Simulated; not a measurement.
Level of theory: DFT PBE, scalar-relativistic, plane waves, PAW. Settings: cutoff 420 eV, Γ-centred meshes spaced at most about 0.3 Å⁻¹, and about 0.25 Å⁻¹ or finer for metals (2π included), Gaussian smearing. Collinear spin in cells that started with moments and kept them past the coarse steps, no spin elsewhere.

These are static total energies at zero pressure.

Compare these two cells of Al3CoNi2, each relaxed at this level.

A. (site moments under 0.1 μB)

Space group P4/mmm (No. 123). a = 2.852 Å, b = 2.852 Å, c = 8.810 Å, α = 90.00°, β = 90.00°, γ = 90.00°
```json
{"atom": "Al", "site": "2g", "symmetry": "4mm", "x": "0.0000", "y": "0.0000", "z": "0.6637"}
{"atom": "Al", "site": "1a", "symmetry": "4/mmm", "x": "0.0000", "y": "0.0000", "z": "0.0000"}
{"atom": "Co", "site": "1d", "symmetry": "4/mmm", "x": "0.5000", "y": "0.5000", "z": "0.5000"}
{"atom": "Ni", "site": "2h", "symmetry": "4mm", "x": "0.5000", "y": "0.5000", "z": "0.8312"}
```

B. (site moments Co 0.4 μB)

Space group P-3m1 (No. 164). a = 4.077 Å, b = 4.077 Å, c = 4.992 Å, α = 90.00°, β = 90.00°, γ = 120.00°
| atom | site | symmetry | x | y | z |
| --- | --- | --- | --- | --- | --- |
| Al | 1a | -3m. | 0.0000 | 0.0000 | 0.0000 |
| Al | 2d | 3m. | 0.3333 | 0.6667 | 0.6653 |
| Co | 1b | -3m. | 0.0000 | 0.0000 | 0.5000 |
| Ni | 2d | 3m. | 0.3333 | 0.6667 | 0.1709 |

Question: Which would you expect to be lower, and how large is the difference?

Answer: A is lower, by 17 meV/atom. A has space group P4/mmm (No. 123), 11.9 Å³/atom and no gap on its mesh; B has space group P-3m1 (No. 164), 12.0 Å³/atom and no gap. Their magnetic states differ too. In A, Al on a site of symmetry 4mm is surrounded by 4 Co at 2.48 Å, 4 Ni at 2.50 Å and 6 Al at 2.85–2.96 Å; around Co lie 8 Al at 2.48 Å, 4 Co at 2.85 Å and 2 Ni at 2.92 Å; around Ni lie 8 Al at 2.50–2.51 Å, 5 Ni at 2.85–2.97 Å and 1 Co at 2.92 Å; 1 more site not described. In B, Al on a site of symmetry -3m is surrounded by 2 Co at 2.50 Å, 6 Ni at 2.50 Å and 6 Al at 2.89 Å; Co is surrounded by 8 Al at 2.49–2.50 Å and 6 Ni at 2.87 Å; around Ni lie 8 Al at 2.47–2.52 Å, 3 Co at 2.87 Å and 3 Ni at 2.91 Å; 1 more site not described. Both come from invented guesses.

The magnetic state reached may not be the lowest. Cells relaxed within their symmetry can be saddle points. Some candidate types were left out of the draw beforehand, so a known form may be missing.

Cost: of two of the runs behind this (PBE cell relaxation; inputs of 6 atoms), the shorter took 2.4 min of wall time and the longer 2.6 min, on one thread of Intel Xeon 6975P-C (Granite Rapids). Launch command: `dft run input.yaml --threads 1 --pin off --max-ram 2560MiB --backend cpu --events-out ev --progress --plain --runs-dir out`. The hosts were shared, so the times are rough. The program was a development build.
